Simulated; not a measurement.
**zigzag graphene nanoribbon (N = 5, H/H2 edges): bands by functional and under strain**

Wanted: the relaxed geometry and the bands of the zigzag graphene nanoribbon (N = 5, H/H2 edges).

Main program and level: unnamed code; DFT PBE, plane waves, PAW; relaxation of a wire's period, in the first sound run; inputs show where later runs differ.

## Step 1: Set-up

The cell holds 13 atoms: 3 H and 10 C. Its edges and angles: a = 17.960 Å, b = 8.760 Å, c = 2.460 Å, α = 90.0°, β = 90.0°, γ = 90.0°. Vacuum lies along a and b. The structure's axis is c.

## Step 2: Relaxation of atoms and period

Band widths follow the bond lengths, so the wire is relaxed first. The atoms and the third cell vector are free; the box across stays fixed as vacuum. Moments are seeded so that a magnetic state can form if it lies lower. A Fermi-Dirac smearing is set since the result may be a metal. The pressure printed is a third of the stress's trace over the whole box, vacuum included; only the stress along the axis is relaxed.

input.yaml

```yaml
crystal:
  lattice:
    - [17.96, 0.0, 0.0]
    - [0.0, 8.76, 0.0]
    - [0.0, 0.0, 2.4595121467]
  atoms:
    - { symbol: H, position: [0.194877506, 0.5, 0.0] }
    - { symbol: C, position: [0.254454343, 0.5, 0.0], spin: 0.5 }
    - { symbol: C, position: [0.412583519, 0.5, 0.0] }
    - { symbol: C, position: [0.491648107, 0.5, 0.0] }
    - { symbol: C, position: [0.649777283, 0.5, 0.0] }
    - { symbol: C, position: [0.728841871, 0.5, 0.0] }
    - { symbol: C, position: [0.293986637, 0.5, 0.5] }
    - { symbol: C, position: [0.373051225, 0.5, 0.5] }
    - { symbol: C, position: [0.531180401, 0.5, 0.5] }
    - { symbol: C, position: [0.610244989, 0.5, 0.5] }
    - { symbol: C, position: [0.768374165, 0.5, 0.5], spin: -0.5 }
    - { symbol: H, position: [0.805122494, 0.600456621, 0.5] }
    - { symbol: H, position: [0.805122494, 0.399543379, 0.5] }
magnetization:
  spin_polarized: true
kpoints:
  mp_grid: { grid: [1, 1, 33] }
scf:
  occupations: { method: fermi_dirac, width: 0.05 }
hamiltonian:
  xc: pbe
relax:
  cell: { fix: [a, b, alpha, beta, gamma] }
  max_steps: 60
```

Started as:

```bash
$ dft run input.yaml --threads 4 --pin off --max-ram 16384MiB --backend cpu --events-out ev --progress --plain --runs-dir out
```

Numbers of over 12 decimals in the logs are rounded to 6 here.

The program printed:

```text
Engine: dft, aarch64-unknown-linux-gnu
Pseudopotentials: kind: paw
Pseudopotential: H, paw, valence charge 1, recommended cutoff 420 eV (normal), H.paw
Pseudopotential: C, paw, valence charge 4, recommended cutoff 420 eV (normal), C.paw
Functional definition: PBE
  parameter kappa = 0.804
  parameter beta = 0.066725
  exchange = pbe_x(kappa = kappa, mu = beta*pi^2/3)
  correlation = pbe_c(beta = beta)
Crystal: 13 atoms, lattice volume = 386.954 Å³
Basis set: ecut = 420 eV, 7513 PW (Γ), exchange–correlation on 250×120×36 points (8 copies of the dense FFT grid, shifted against one another)
Bands: 35, of which v1, the nominal top of the filled ones, is band 22 counted from 1 (21 counted from 0)
Symmetry: 4 space group operations
Space group: Pmm2 (ITA 25), of the structure as read, at distance tolerance 7.3e-5 Å
Magnetic group: BNS 25.57 (UNI 155), of the structure as read, at distance tolerance 7.3e-5 Å
k-points: 17 of 33
Non-local potential: H, projectors of the file, l = 0: 2, l = 1: 1
Non-local potential: C, projectors of the file, l = 0: 2, l = 1: 2, l = 2: 1
PAW form: soft (Blöchl's): semilocal exchange-correlation on the pseudo side does not see the compensation charge
PAW one-centre angular grid: H, 110 points (default); XC on 64 Gauss nodes
PAW one-centre angular grid: C, 110 points (default); XC on 64 Gauss nodes
Initial density: superposition of atomic densities (neutral atoms: chi_scale 0, normalization atom)
Starting moments: Σ|m| = 1 μB on 2 of 13 sites
Starting magnetic order: compensated ferrimagnet; no operation exchanges its spin sublattices
Initial wavefunctions: pseudopotential atomic-orbital guess
Functional: x = pbe(κ = 0.804, μ = 0.219515), c = pbe(β = 0.066725)
SCF iter   1: F=—  HF=-2563.688395 eV  |F-HF|=—  |Δ(HF+E_count)|=         —  Δρ=3.56e-2 (↑3.56e-2 ↓3.56e-2)  dr2=2.16e1  dr2_m=1.24e-1  M=-0.010 μB ∫|m|=0.232 μB  β_m=0.30  ethr=3.10e-3  ⟨swp⟩=8.1  Hψ=6753  notcnv=0  defer=33
preconditioner: auto → LDOS  [metal: Δε(μ)=0.075 eV  Ē_g=16.258 eV  σ=0.050 eV  W_gap=0.34  n_scr=46 (ndim 8)  ℏωp=12.2 eV  f_vac=0.620  D(μ)=1.80/eV (n_scr^D=10)]
spin=Collinear: LDOS preconditioning applied to the charge; magnetization (m = ρ↑ − ρ↓) channel mixes plain (no charge-response kernel on spin).
SCF iter   2: F=—  HF=-2558.667305 eV  |F-HF|=—  |Δ(HF+E_count)|=    5.02e0  Δρ=2.25e-2 (↑2.25e-2 ↓2.23e-2)  dr2=8.13e0  dr2_m=5.32e-2  M=0.067 μB ∫|m|=0.283 μB  β_m=0.30  ethr=3.10e-3  ⟨swp⟩=3.1  Hψ=2546  notcnv=0  defer=236
SCF iter   3: F=—  HF=-2555.858466 eV  |F-HF|=—  |Δ(HF+E_count)|=    2.81e0  Δρ=7.56e-3 (↑7.11e-3 ↓7.56e-3)  dr2=1.02e0  dr2_m=2.85e-2  M=0.126 μB ∫|m|=0.292 μB  β_m=0.30  ethr=3.10e-3  ⟨swp⟩=4.6  Hψ=3482  notcnv=0  defer=271
SCF iter   4: F=—  HF=-2555.880230 eV  |F-HF|=—  |Δ(HF+E_count)|=   2.18e-2  Δρ=5.30e-3 (↑5.05e-3 ↓5.30e-3)  dr2=5.18e-1  dr2_m=1.62e-2  M=0.179 μB ∫|m|=0.323 μB  β_m=0.30  ethr=2.36e-3  ⟨swp⟩=1.9  Hψ=1242  notcnv=0  defer=271
SCF iter   5: F=—  HF=-2555.905051 eV  |F-HF|=—  |Δ(HF+E_count)|=   2.48e-2  Δρ=2.65e-3 (↑2.65e-3 ↓2.65e-3)  dr2=1.84e-1  dr2_m=1.02e-2  M=0.234 μB ∫|m|=0.355 μB  β_m=0.30  ethr=1.21e-3  ⟨swp⟩=2.3  Hψ=1145  notcnv=0  defer=271
SCF iter   6: F=—  HF=-2555.914199 eV  |F-HF|=—  |Δ(HF+E_count)|=   9.15e-3  Δρ=2.04e-3 (↑2.01e-3 ↓2.04e-3)  dr2=9.53e-2  dr2_m=7.18e-3  M=0.281 μB ∫|m|=0.382 μB  β_m=0.30  ethr=4.28e-4  ⟨swp⟩=2.0  Hψ=1067  notcnv=0  defer=271
SCF iter   7: F=—  HF=-2555.919464 eV  |F-HF|=—  |Δ(HF+E_count)|=   5.27e-3  Δρ=1.45e-3 (↑1.45e-3 ↓1.41e-3)  dr2=2.56e-2  dr2_m=5.37e-3  M=0.323 μB ∫|m|=0.414 μB  β_m=0.30  ethr=2.22e-4  ⟨swp⟩=2.1  Hψ=1190  notcnv=0  defer=271
SCF iter   8: F=—  HF=-2555.924354 eV  |F-HF|=—  |Δ(HF+E_count)|=   4.89e-3  Δρ=1.24e-3 (↑1.18e-3 ↓1.24e-3)  dr2=1.50e-2  dr2_m=4.42e-3  M=0.368 μB ∫|m|=0.464 μB  β_m=0.30  ethr=5.95e-5  ⟨swp⟩=2.5  Hψ=1561  notcnv=0  defer=265
SCF iter   9: F=—  HF=-2555.928694 eV  |F-HF|=—  |Δ(HF+E_count)|=   4.34e-3  Δρ=1.16e-3 (↑1.16e-3 ↓1.16e-3)  dr2=6.37e-3  dr2_m=4.46e-3  M=0.422 μB ∫|m|=0.524 μB  β_m=0.30  ethr=3.50e-5  ⟨swp⟩=2.5  Hψ=1298  notcnv=0  defer=265
SCF iter  10: F=—  HF=-2555.931639 eV  |F-HF|=—  |Δ(HF+E_count)|=   2.95e-3  Δρ=1.32e-3 (↑1.32e-3 ↓1.26e-3)  dr2=3.54e-3  dr2_m=5.69e-3  M=0.490 μB ∫|m|=0.604 μB  β_m=0.30  ethr=1.48e-5  ⟨swp⟩=1.9  Hψ=1065  notcnv=0  defer=265
Mixer restart at iter 10: flushing history
spin-set hold released at iteration 10 (site moments contracting): the magnetisation degrees of freedom join the quasi-Newton model from the next iteration; the mixer history was flushed
SCF iter  11: F=—  HF=-2555.935651 eV  |F-HF|=—  |Δ(HF+E_count)|=   4.01e-3  Δρ=1.62e-3 (↑1.62e-3 ↓1.50e-3)  dr2=3.66e-3  dr2_m=8.49e-3  M=0.578 μB ∫|m|=0.706 μB  β_m=0.65  ethr=8.23e-6  ⟨swp⟩=1.8  Hψ=1209  notcnv=0  defer=265
SCF iter  12: F=—  HF=-2555.935874 eV  |F-HF|=—  |Δ(HF+E_count)|=   2.23e-4  Δρ=1.61e-3 (↑1.61e-3 ↓1.43e-3)  dr2=3.54e-3  dr2_m=8.09e-3  M=0.577 μB ∫|m|=0.706 μB  β_m=0.34  ethr=8.23e-6  ⟨swp⟩=1.0  Hψ=938  notcnv=0  defer=265
SCF iter  13: F=—  HF=-2555.931275 eV  |F-HF|=—  |Δ(HF+E_count)|=   4.60e-3  Δρ=1.02e-3 (↑1.02e-3 ↓9.17e-4)  dr2=2.44e-3  dr2_m=3.21e-3  M=0.441 μB ∫|m|=0.560 μB  β_m=0.47  ethr=8.23e-6  ⟨swp⟩=2.5  Hψ=1556  notcnv=0  defer=265
SCF iter  14: F=-2555.956248 eV  HF=-2555.944235 eV  |F-HF|=1.20e-2  |Δ(HF+E_count)|=   1.30e-2  Δρ=2.08e-3 (↑2.08e-3 ↓1.86e-3)  dr2=3.58e-3  dr2_m=1.36e-2  M=0.711 μB ∫|m|=0.866 μB  β_m=0.21  ethr=5.69e-6  ⟨swp⟩=2.3  Hψ=1674  notcnv=0  defer=265
SCF iter  15: F=-2555.981987 eV  HF=-2555.963599 eV  |F-HF|=1.84e-2  |Δ(HF+E_count)|=   1.94e-2  Δρ=2.50e-3 (↑2.50e-3 ↓2.18e-3)  dr2=3.56e-3  dr2_m=1.93e-2  M=0.882 μB ∫|m|=1.081 μB  β_m=0.50  ethr=5.69e-6  ⟨swp⟩=2.2  Hψ=1755  notcnv=0  defer=265
SCF iter  16: F=-2556.005535 eV  HF=-2555.998731 eV  |F-HF|=6.80e-3  |Δ(HF+E_count)|=   3.51e-2  Δρ=1.67e-3 (↑1.67e-3 ↓1.35e-3)  dr2=2.21e-3  dr2_m=7.99e-3  M=0.984 μB ∫|m|=1.289 μB  β_m=0.70  ethr=5.69e-6  ⟨swp⟩=3.4  Hψ=2524  notcnv=0  defer=264
SCF iter  17: F=-2555.945589 eV  HF=-2555.937407 eV  |F-HF|=8.18e-3  |Δ(HF+E_count)|=   6.13e-2  Δρ=1.60e-3 (↑1.60e-3 ↓1.43e-3)  dr2=9.81e-4  dr2_m=8.11e-3  M=0.593 μB ∫|m|=0.750 μB  β_m=0.96  ethr=5.15e-6  ⟨swp⟩=3.2  Hψ=2716  notcnv=0  defer=264  recentre
SCF iter  18: F=-2556.012328 eV  HF=-2556.012782 eV  |F-HF|=4.54e-4  |Δ(HF+E_count)|=   7.54e-2  Δρ=3.89e-4 (↑2.65e-4 ↓3.89e-4)  dr2=1.07e-3  dr2_m=2.27e-4  M=0.997 μB ∫|m|=1.465 μB  β_m=0.93  ethr=2.28e-6  ⟨swp⟩=4.1  Hψ=3277  notcnv=0  defer=263
[...]
relax step   5: F+E_penalty+E_count = -2556.27214783 eV  Δ(F+E_penalty+E_count) = +9.830e-6 eV  max|allowed force component| = 1.422e-3 eV/Å  Δτ_max = 0.0004 Å  P = -0.006 GPa  Ω = 390.830 Å³  energy of the carried Pulay correction = -3.358e-3 eV  fix = [a, b, alpha, beta, gamma]  reactions: a -0.004, b -0.012 GPa  (6 SCF iters, dr2 threshold 3.82e-8 eV, accepted)
Initial wavefunctions: pseudopotential atomic-orbital guess (no wavefunctions were taken with the density)
iter 1 solved again at ethr=2.22e-7 eV; its pass at ethr=3.10e-3 eV (dr2=9.54e-5 eV) is discarded
SCF iter   1: F=—  HF=-2556.274970 eV  |F-HF|=—  |Δ(HF+E_count)|=         —  Δρ=2.85e-5 (↑2.85e-5 ↓2.68e-5)  dr2=9.15e-7  dr2_m=1.04e-8  M=0.995 μB ∫|m|=1.468 μB  β_m=0.30  ethr=2.22e-7  ⟨swp⟩=5.1  Hψ=11553  notcnv=0  defer=1
preconditioner: auto → Resta (q_TF=auto, 1.889 Å⁻¹)  ε∞=1.8  [insulator: Δε(μ)=0.472 eV  Ē_g=13.954 eV  σ=0.050 eV  W_gap=0.98  n_scr=42 (ndim 8)  ℏωp=12.3 eV  f_vac=0.673  D(μ)=0.09/eV (n_scr^D=0)  ε∞_Penn≈1.8  vacuum switching on, ρ_ref=1.4e-2 e/Å³]
spin=Collinear: Resta preconditioning applied to the charge; magnetization (m = ρ↑ − ρ↓) channel mixes plain (no charge-response kernel on spin).
SCF iter   2: F=—  HF=-2556.275266 eV  |F-HF|=—  |Δ(HF+E_count)|=   2.96e-4  Δρ=2.00e-5 (↑2.00e-5 ↓1.88e-5)  dr2=4.23e-7  dr2_m=5.01e-9  M=0.995 μB ∫|m|=1.468 μB  β_m=0.61  ethr=2.13e-9  ⟨swp⟩=2.1  Hψ=1812  notcnv=0  defer=1
SCF iter   3: F=—  HF=-2556.275779 eV  |F-HF|=—  |Δ(HF+E_count)|=   5.13e-4  Δρ=2.07e-6 (↑2.07e-6 ↓1.99e-6)  dr2=2.18e-8  dr2_m=6.58e-11  M=0.995 μB ∫|m|=1.468 μB  β_m=0.58  ethr=9.83e-10  ⟨swp⟩=2.4  Hψ=2278  notcnv=0  defer=4
SCF iter   4: F=—  HF=-2556.275787 eV  |F-HF|=—  |Δ(HF+E_count)|=   8.25e-6  Δρ=6.33e-7 (↑6.33e-7 ↓6.05e-7)  dr2=4.02e-9  dr2_m=1.51e-11  M=0.995 μB ∫|m|=1.468 μB  β_m=0.68  ethr=5.08e-11  ⟨swp⟩=2.8  Hψ=2015  notcnv=0  defer=4
SCF iter   5: F=—  HF=-2556.275803 eV  |F-HF|=—  |Δ(HF+E_count)|=   1.62e-5  Δρ=2.72e-7 (↑2.72e-7 ↓2.61e-7)  dr2=3.11e-9  dr2_m=9.42e-12  M=0.995 μB ∫|m|=1.468 μB  β_m=0.62  ethr=9.34e-12  ⟨swp⟩=3.0  Hψ=2263  notcnv=0  defer=7
SCF iter   6: F=—  HF=-2556.275803 eV  |F-HF|=—  |Δ(HF+E_count)|=   6.55e-8  Δρ=1.59e-7 (↑1.54e-7 ↓1.59e-7)  dr2=4.94e-10  dr2_m=1.66e-12  M=0.995 μB ∫|m|=1.468 μB  β_m=0.53  ethr=7.23e-12  ⟨swp⟩=2.0  Hψ=1547  notcnv=0  defer=7
iter 7 met the thresholds in force, and the SCF goes on: an eigenvalue changes by 0.06 meV, over its tolerance of 0.05 meV (output.eigenvalues, Limitations)
SCF iter   7: F=-2556.275803 eV  HF=-2556.275803 eV  |F-HF|=5.03e-10  |Δ(HF+E_count)|=   1.19e-8  Δρ=5.69e-8 (↑5.32e-8 ↓5.69e-8)  dr2=3.71e-11  dr2_m=6.60e-13  M=0.995 μB ∫|m|=1.468 μB  β_m=0.57  ethr=1.00e-12  ⟨swp⟩=4.6  Hψ=3534  notcnv=0
SCF iter   8: F=-2556.275803 eV  HF=-2556.275803 eV  |F-HF|=7.23e-11  |Δ(HF+E_count)|=  6.22e-10  Δρ=2.00e-8 (↑2.00e-8 ↓1.67e-8)  dr2=6.92e-12  dr2_m=2.56e-13  M=0.995 μB ∫|m|=1.468 μB  ethr=1.00e-12  ⟨swp⟩=3.0  Hψ=3618  notcnv=0
the starting moments, 1 μB in size (2 sites), cancel, and the state that the SCF closed on does not: its net magnetisation is 1.0e0 μB in size, over 0.1 of its absolute magnetisation of 1.4e0 μB.
SCF 6 converged in 8 iterations: F = -2556.275803 eV  dr2 = 6.92e-12
relax step   6: F+E_penalty+E_count = -2556.27580328 eV  Δ(F+E_penalty+E_count) = -3.655e-3 eV  max|allowed force component| = 2.738e-3 eV/Å  Δτ_max = 0.0000 Å  P = +0.007 GPa  Ω = 390.830 Å³  fix = [a, b, alpha, beta, gamma]  reactions: a -0.001, b +0.004 GPa  stress off target by 1.93e-2 GPa on what of the cell is left free  SCF on the basis re-selected at this cell (its energy is not comparable with the rows above)  (8 SCF iters)
basis re-selected at this cell: Δ(F+E_penalty+E_count) = -3.655e-3 eV, ΔP = +0.013 GPa vs the last step (what re-selecting the basis moved, of the pressure what is left beyond the Pulay correction that the steps carried, after the strain that the cell walked since its last selection, with what the two solves' SCF thresholds leave and, on support functions, any second-order correction that the steps lacked; it is no m [...]
SCF converged after 8 iterations
an eigenvalue changed by more than its tolerance at an iteration that met the thresholds in force, so the SCF went on 1 time: the last check found none over its tolerance
Magnetization: 0.9953 μB (21.9977 up, 21.0023 down)
Absolute magnetization: 1.4678 μB (∫|ρ↑−ρ↓|, with the PAW one-centre terms)
Spin contamination: 0.0208 ħ² per cell (⟨S²⟩ above its minimum at these occupations)
Per-site moments (μB) at R_I (Å): [(-0.0025049, 0.450619), (0.064249, 0.450619), (-0.024178, 0.587187), (0.056008, 0.587187), (-0.033501, 0.571008), (0.132978, 0.571008), (-0.029784, 0.583939), (0.058134, 0.589604), (-0.027252, 0.582370), (0.081991, 0.582370), (-0.00963864, 0.460194), (0.024767, 0.460194), (0.024767, 0.460194)]
Free energy (F): -2556.275803 eV
Harris-Foulkes:  -2556.275803 eV  (|F-HF|=7.23e-11)
Internal energy: -2556.274325 eV  (E = F + TS)
E sigma→0 (E₀):  -2556.275064 eV
Entropy (-TS):   -0.001478 eV (-0.114 meV/atom)
Fermi energy:    -1.097332 eV
--- Per-component energies (eV) ---
  E_band       = -432.370757
  E_kinetic    = 949.003553
  E_local      = -9007.279451  (includes V_loc(G=0)·N_el)
  E_nonlocal   = 277.387805
  E_hartree    = 4023.260155
  E_xc         = -506.288151
  E_vxc        = -628.019063  (∫ρ·V_xc dr)
  E_paw        = -994.986937  (= ΣΔE_a)
  E_vpaw       = -69.980053  (= ΣTr[D̂ρ^β])
  E_aug_tail   = -0.003957  (compensation charges beyond the density's cutoff)
  E_ewald      = 2702.632657
  E_smearing   = -0.001478  (= −TS)
  E_closure    = 0.000000  (closes the sum)
  Σ components = -2556.275803   (vs F -2556.275803, Δ=0.00e0)
--- Forces (eV/Å), atoms counted from 1 ---
  atom   1  H      0.00061642     0.00000000     0.00000000
  atom   2  C     -0.00107556     0.00000000     0.00000000
  atom   3  C      0.00001054     0.00000000     0.00000000
  atom   4  C      0.00011905     0.00000000     0.00000000
  atom   5  C      0.00011726     0.00000000     0.00000000
  atom   6  C     -0.00229891     0.00000000     0.00000000
  atom   7  C      0.00005982     0.00000000     0.00000000
  atom   8  C      0.00006811     0.00000000     0.00000000
  atom   9  C      0.00043191     0.00000000     0.00000000
  atom  10  C     -0.00039970     0.00000000     0.00000000
  atom  11  C      0.00273838     0.00000000     0.00000000
  atom  12  H     -0.00019380    -0.00048669     0.00000000
  atom  13  H     -0.00019380     0.00048669     0.00000000
  max |Σ_I F_I| component: 2.84e-7 eV/Å
--- Stress (GPa, compression-positive) ---
       -0.001329       0.000000       0.000000
        0.000000       0.003792       0.000000
        0.000000       0.000000       0.019293
  P = ⅓ Tr σ = 0.0073 GPa (0.073 kbar)
--- Relaxed structure (5 steps of the walk, 5 accepted, 1 SCFs on fresh bases) ---
  F+E_penalty+E_count = -2556.27580328 eV   max|allowed force component| = 2.738e-3 eV/Å   (the final SCF, on the basis selected at the relaxed cell)
  cell:  # Å, volume = 390.8297 Å³
    - [17.96, 0.0, 0.0]
    - [0.0, 8.76, 0.0]
    - [0.0, 0.0, 2.484146]
  atoms:
    - { symbol: H, position: [0.193169, 0.5, 0.0] }
    - { symbol: C, position: [0.253994, 0.5, 0.0] }
    - { symbol: C, position: [0.411354, 0.5, 0.0] }
    - { symbol: C, position: [0.490613, 0.5, 0.0] }
    - { symbol: C, position: [0.649570, 0.5, 0.0] }
    - { symbol: C, position: [0.726645, 0.5, 0.0] }
    - { symbol: C, position: [0.291807, 0.5, 0.5] }
    - { symbol: C, position: [0.371972, 0.5, 0.5] }
    - { symbol: C, position: [0.530411, 0.5, 0.5] }
    - { symbol: C, position: [0.609019, 0.5, 0.5] }
    - { symbol: C, position: [0.770905, 0.5, 0.5] }
    - { symbol: H, position: [0.809903, 0.599129, 0.5] }
    - { symbol: H, position: [0.809903, 0.400871, 0.5] }
```

Run time: 2 min. Hardware: 4 threads of Arm Neoverse V1, shared host; peak memory 0.92 GiB; 7.8 min of CPU time.

The steps of the relaxation:

```
step  energy less that of the first step (eV)  largest force component (eV/Å)  pressure (GPa)  volume (Å³)
   1                                   0.0000                          4.4273            1.65       386.95
   2                                  -0.2207                          1.8278            0.52       389.41
   3                                  -0.2581                          0.2636            0.05       390.66
   4                                  -0.2591                          0.0247            0.00       390.81
   5                                  -0.2591                          0.0014           -0.01       390.83
  6*                                  -0.2628                          0.0027            0.01       390.83
```

Relaxation steps marked * repeat the geometry before them on a plane-wave basis chosen anew for their cell, so energy and pressure can jump there.

The run keeps the 4 symmetry operations that it works with, so distortions that break them were not tested.

```
cell as run  before  after  change
      c (Å)   2.460  2.484  +1.0 %
```

The atoms that moved most (Å, along periodic axes as changes of fractional coordinates times the final cell, across vacuum about the mean position):

```
atom      dx      dy     dz  length
 H13   0.086   0.012  0.000   0.087
 H12   0.086  -0.012  0.000   0.087
 C11   0.045   0.000  0.000   0.045
  C6  -0.039   0.000  0.000   0.039
  C7  -0.039   0.000  0.000   0.039
  H1  -0.031   0.000  0.000   0.031
  C3  -0.022   0.000  0.000   0.022
 C10  -0.022   0.000  0.000   0.022
```

Numbers from this step:

| Quantity | Value |
| --- | --- |
| energy at zero smearing | -2556.2751 eV |
| total moment | 0.9953 μB |
| absolute moment | 1.468 μB |
| cell length along the wire | 2.484 Å |

Site moment by atom:

```
atom  site moment (μB)
  H1            -0.003
  C2             0.064
  C3            -0.024
  C4             0.056
  C5            -0.034
  C6             0.133
  C7            -0.030
  C8             0.058
  C9            -0.027
 C10             0.082
 C11            -0.010
 H12             0.025
 H13             0.025
```

The cell's length comes to 2.484 Å with an absolute moment of 1.47 μB a cell.

(Part 1 of 4 ends here.)

[Logs are printed without paths, hosts, clocks, repeated set-up lines and the standing remarks that a program may print on its own settings, such as how far it seeks lower states.]

[Hosts, paths, dates, database ids (printed as entryN), source tags and the programs' standing remarks are cut or masked in the printed files.]
